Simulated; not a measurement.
# GeS2 (P4_2/nmc): single point

A script is to give a single point; the system is GeS2 (P4_2/nmc).

Program: an electronic-structure code, driven from Python. Level of theory: DFT LDA, plane waves, PAW. These are calculated values, not measurements.

### Step 1. The system

The structure is tetragonal, space group P4_2/nmc (No. 137). The conventional cell has a = 3.487 Å, b = 3.487 Å, c = 11.380 Å, α = 90.00°, β = 90.00°, γ = 90.00°. Ge (site symmetry -4m2) is surrounded by 4 S at 2.24 Å. S (site symmetry 2mm) is surrounded by 2 Ge at 2.24 Å.

The script holds or builds the structure itself.

### Step 2. The script

The input, scf_ges2.py:

```python
import dft as az
import numpy as np
from pymatgen.core import Structure
from scipy.ndimage import map_coordinates


def main() -> None:
    cell = (
        az.Lattice.from_parameters(3.48735, 3.48735, 11.380426, alpha=90, beta=90, gamma=90)
        .space_group(137, hermann_mauguin="P42/nmc", origin_choice=1)
        .atom("Ge", (0.0, 0.0, 0.5))
        .atom("S", (0.0, 0.5, 0.876544))
    )

    job = (
        cell.calculation()
        .occupations("fixed")
        .mixing("msr1", preconditioner="resta")
        .scf(max_iterations=80, extra_bands=12)
        .kpoints(7, 7, 2, shift=0.5)
        .eigensolver("auto", full_accuracy=True)
        .functional("lda")
        .band_table()
        .density()
    )
    done = job.run(threads=1, pin="off")
    rep = done.report

    for key in ("converged", "n_iterations", "n_electrons", "n_kpoints", "n_pw", "n_symmetry_ops", "free_energy_ev", "fermi_energy_ev"):
        print(f"{key:18s} {rep[key]}")

    edges = rep.get("band_edges_ev")
    if edges:
        print(f"band edges on the mesh: {edges[0]:.3f} and {edges[1]:.3f} eV, gap {edges[1] - edges[0]:.3f} eV")
    else:
        print("no band edges reported (a metal, or a gap too narrow for this smearing); Fermi level", round(rep["fermi_energy_ev"], 3), "eV")

    final = Structure(done.lattice.cell_ang, [s.symbol for s in done.lattice.sites], [s.position_frac for s in done.lattice.sites])
    rho = done.density()
    total = sum(channel.density_e_per_ang3 for channel in rho.channels[:2])
    grid_cell = np.asarray(rho.fft_grid_basis) @ done.lattice.cell_ang
    partner = min(final.get_neighbors(final[0], 5.0), key=lambda n: n.nn_distance)
    line = np.linspace(final[0].coords, partner.coords, 11)
    points = (line @ np.linalg.inv(grid_cell)) * rho.dims
    values = map_coordinates(total, points.T, order=3, mode="grid-wrap")
    print(f"from {final[0].specie} to {partner.specie}, {partner.nn_distance:.3f} A")
    for t, value in zip(np.linspace(0, partner.nn_distance, 11), values):
        print(f"{t:7.3f} A  {value:9.4f} e/A^3")


if __name__ == "__main__":
    main()
```

### Step 3. Running it

The run is started by

```
$ python scf_ges2.py
```

The log of the run:

```text
DeckWarning: basis.ecutwfc = 420 eV, auto-derived from the records' recommended cutoffs: set by Ge (normal level)
converged          True
n_iterations       7
n_electrons        52.0
n_kpoints          10
n_pw               2667
n_symmetry_ops     16
free_energy_ev     -11911.143231779253
fermi_energy_ev    4.815989712474528
band edges on the mesh: 4.816 and 6.516 eV, gap 1.700 eV
from Ge to S, 2.239 A
  0.000 A    57.0516 e/A^3
  0.224 A    31.8292 e/A^3
  0.448 A     6.8552 e/A^3
  0.672 A     1.4264 e/A^3
  0.896 A     0.7192 e/A^3
  1.120 A     0.7041 e/A^3
  1.344 A     0.8957 e/A^3
  1.567 A     1.1496 e/A^3
  1.791 A     1.0200 e/A^3
  2.015 A     0.3571 e/A^3
  2.239 A    -0.0251 e/A^3
```

(Warnings from the package without file and line.)

Wall time 5.4 s (1 thread of Arm Neoverse V2, shared host); peak memory 0.44 GiB.

### Step 4. What the engine kept of the run

From the engine's report, whether the script printed it or not:

| item | value |
| --- | --- |
| SCF cycles in all | 7 |
| k-points solved | 10 |
| plane waves | 2667 |
| bands | 38 |
| valence electrons | 52 |
| free energy (eV) | -11911.14323 |
| Fermi level (eV) | 4.816 |
| lowest empty less highest filled level on the mesh, by band count (eV) | 1.700 |

### Step 5. The command-line twin

The engine's input of that run, saved to a file, gives the whole log.

The input, input.yaml:

```yaml
crystal:
  lattice: { a: 3.48735, b: 3.48735, c: 11.380426, alpha: 90.0, beta: 90.0, gamma: 90.0 }
  space_group: 137
  setting: { hermann_mauguin: "P42/nmc", origin_choice: 1 }
  atoms:
    - { symbol: Ge, position: [0.0, 0.0, 0.5] }
    - { symbol: S, position: [0.0, 0.5, 0.876544] }
kpoints:
  mp_grid: { grid: [7, 7, 2], shift: [0.5, 0.5, 0.5] }
hamiltonian:
  xc: lda
scf:
  max_iter: 80
  n_extra_bands: 12
  mixing: { algorithm: msr1, preconditioner: resta }
  occupations: { method: fixed }
  eigensolver: { kind: auto, full_accuracy: true }
output:
  write_density: true
  eigenvalues: true
```

The run is started by

```
$ dft run input.yaml --threads 1 --pin off --max-ram 3072MiB --backend cpu --events-out ev --progress --plain --runs-dir out
```

The log of the run, cut to the lines that bear on the results:

```text
Warning: RAYON_NUM_THREADS=1 ignored (pool sized by the plan → 1); use --threads N
crystal.space_group: 137 is read as P42/nmc (origin choice 1): the typed cell holds Ge2S4 (Ge 2b, S 4d). Least distances (Å): Ge–Ge 3.487, Ge–S 2.239, S–S 3.487
[...]
scf.n_extra_bands = 12 over 26 filled bands (N_el = 52.0): the run solves 38 bands
[...]
Pseudopotentials: kind: paw
Pseudopotential: Ge, paw, valence charge 14, recommended cutoff 420 eV (normal), Ge.paw
Pseudopotential: S, paw, valence charge 6, recommended cutoff 420 eV (normal), S.paw
Functional definition: SPW92
[...]
Crystal: 6 atoms, lattice volume = 138.404 Å³
Basis set: ecut = 420 eV, 2667 PW (Γ)
Bands: 38, of which v1, the nominal top of the filled ones, is band 26 counted from 1 (25 counted from 0)
Symmetry: 16 space group operations
Space group: P42/nmc (ITA 137), of the structure as read, at distance tolerance 5.2e-5 Å
k-points: 10 of 98
[...]
SCF iter   1: F=—  HF=-11911.160885 eV  |F-HF|=—  |Δ(HF+E_count)|=         —  Δρ=6.15e-3  dr2=6.07e-2  ethr=1.00e-12  ⟨swp⟩=31.0  Hψ=5896  notcnv=0
[...]
SCF iter   7: F=-11911.143232 eV  HF=-11911.143232 eV  |F-HF|=5.29e-9  |Δ(HF+E_count)|=   1.47e-7  Δρ=2.35e-6  dr2=9.65e-9  ethr=1.00e-12  ⟨swp⟩=5.6  Hψ=1408  notcnv=0
[...]
SCF converged after 7 iterations
Free energy (F): -11911.143232 eV
[...]
E sigma→0 (E₀):  -11911.143232 eV
Fermi energy:    4.815990 eV
[...]
--- Band table (eV; the first three rows and the last of 10) ---
[...]
```

It took 5.2 s on 1 thread of Arm Neoverse V2, shared host; peak memory 0.33 GiB.

Script and command line differ by 0.000 meV in the energy.

### Step 6. Outcome

```
       quantity                                value
    free energy  -11911.1432 eV (-1985.1905 eV/atom)
gap on the mesh                              1.70 eV
```

In words: On the mesh the gap is 1.70 eV; the true edges may lie between its points. Semilocal functionals usually give gaps below the measured ones. Notes:
- With fixed filling the reported Fermi level is the top filled level among the k-points of the SCF.
- Only differences from the Fermi energy are physical; the zero of the scale is a convention.
- This mesh misses the zone centre, where many direct gaps lie, so the gap can be several times too large.
- The fields are valence quantities on the plane-wave grid; their values near the nuclei depend on the potentials.
- This cell is a computed structure, which may not be the phase found in nature.
- Levels are Kohn-Sham eigenvalues on this mesh, without spin-orbit coupling.
